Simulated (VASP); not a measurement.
Set up this calculation in VASP 6.6.1, as the native input.

```
Task                   : single point
Functional             : PBE
Potentials or basis    : VASP PAW PBE potentials, release 64 (Pt, Se)
Cutoff                 : 520 eV
k mesh                 : 6 × 6 × 1
Occupations            : fermi-dirac, width 0.02 eV
Spin                   : no spin polarisation
Dipole correction      : yes
Further INCAR settings : ALGO = Normal; EDIFF = 1e-06; NBANDS = 18
```

The structure of PtSe2 lies in POSCAR:

```
PtSe2
1.0
    3.6014521814      0.0000000000      0.0000000000
   -1.8007260907      3.1189490796      0.0000000000
    0.0000000000      0.0000000000     30.5287335184
Pt Se
1 2
Direct
    0.3333333333      0.6666666667      0.2948042373
    0.6666666667      0.3333333333      0.3430445846
    0.6666666667      0.3333333333      0.2465638900
```

The cell was built by a generator and needn't be a form met in nature.

One way to write it, as run:

INCAR

```
SYSTEM = PtSe2
PREC     = Accurate       ! precision mode
ENCUT    = 520            ! plane-wave cutoff, eV
EDIFF    = 1E-6           ! SCF threshold, eV
ISMEAR   = -1             ! smearing method
SIGMA    = 0.02           ! smearing width, eV
LREAL    = .False.        ! projectors in reciprocal space
LASPH    = .True.         ! aspherical terms in the spheres
NELM     = 100            ! most SCF steps
ALGO     = Normal         ! electronic algorithm
ISIF     = 2              ! what is computed and relaxed
LWAVE    = .False.        ! write WAVECAR
LCHARG   = .False.        ! write CHGCAR
LDIPOL   = .True.       
IDIPOL   = 3            
DIPOL    = 0.5 0.5 0.295
GGA      = PE             ! functional
NBANDS   = 18             ! bands
```

KPOINTS

```
Automatic mesh
0
Gamma
  6 6 1
  0 0 0
```

Potentials or basis: VASP PAW PBE potentials, release 64 (Pt, Se).

Command:

```console
$ cat potpaw_PBE.64/Pt/POTCAR potpaw_PBE.64/Se/POTCAR > POTCAR
$ mpirun -np 1 vasp_std > vasp.out
```

Results of the run:

| Quantity | Value |
| --- | --- |
| Largest force | 0.263 eV/Å |
| Band gap on the k mesh | none (metal or under the smearing width) |

Wall time 110 s on 1 thread of Intel(R) Xeon(R) Platinum 8488C (Sapphire Rapids), with other jobs on the host, peak memory 0.44 GiB.
